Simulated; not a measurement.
Computed with DFT PBE, scalar-relativistic, plane waves, PAW. All cells share a 420 eV cutoff and Γ-centred k meshes spaced at most about 0.3 Å⁻¹ (about 0.25 or finer for metals, 2π included). No spin polarisation.

Temperature and zero-point effects are left out.

Question: Which of these relaxed structures of Ga3P is the lowest in energy?
A. Space group P6_3/mmc (No. 194), hexagonal, a = 3.665 Å, c = 13.626 Å. Around Ga on a site of symmetry -6m2 lie 6 Ga at 2.90 Å, 2 P at 3.41 Å and 6 Ga at 3.67 Å; Ga on a site of symmetry 3m has 3 P at 2.55 Å and 3 Ga at 2.90 Å; P is surrounded by 6 Ga at 2.55 Å and 2 Ga at 3.41 Å.
B. Space group Pm-3n (No. 223), cubic, a = 5.313 Å. Ga has 2 Ga at 2.66 Å, 4 P at 2.97 Å and 8 Ga at 3.25 Å; P has 12 Ga at 2.97 Å.
C. Space group P3m1 (No. 156), trigonal, a = 3.901 Å, c = 12.620 Å. Ga on its first site is surrounded by 4 P at 2.39 Å and 12 Ga at 3.90–3.98 Å; around Ga on its second site lie 1 P at 2.40 Å and 3 Ga at 2.60 Å; around Ga on its third site lie 3 P at 2.42 Å and 3 Ga at 2.99 Å; P on its first site is surrounded by 4 Ga at 2.39–2.40 Å; 4 more sites not described.
D. Space group P-4m2 (No. 115), tetragonal, a = 3.728 Å, c = 6.489 Å. Ga on a site of symmetry 2mm has 2 P at 2.35 Å and 2 Ga at 2.60 Å; Ga on a site of symmetry -4m2 has 4 Ga at 2.60 Å; P is surrounded by 4 Ga at 2.35 Å.

Answer: D. The next of these, C, lies 40 meV/atom higher. Forms: D P-4m2; C P3m1; A P6_3/mmc; B A15 type, Pm-3n. Counting Ga atoms around P (those within 1.25 times the shortest such distance or 1.15 times the sum of covalent radii, 1.27 where that leaves under three; the shortest distance is added where it exceeds 1.18 times the sum of covalent radii): D has P 4; C has P 4; A has P 6; B has P 12 from 3.0 Å. All come from invented guesses.

Cells relaxed within their symmetry can be saddle points. Some candidate types were left out of the draw beforehand, so a known form may be missing.
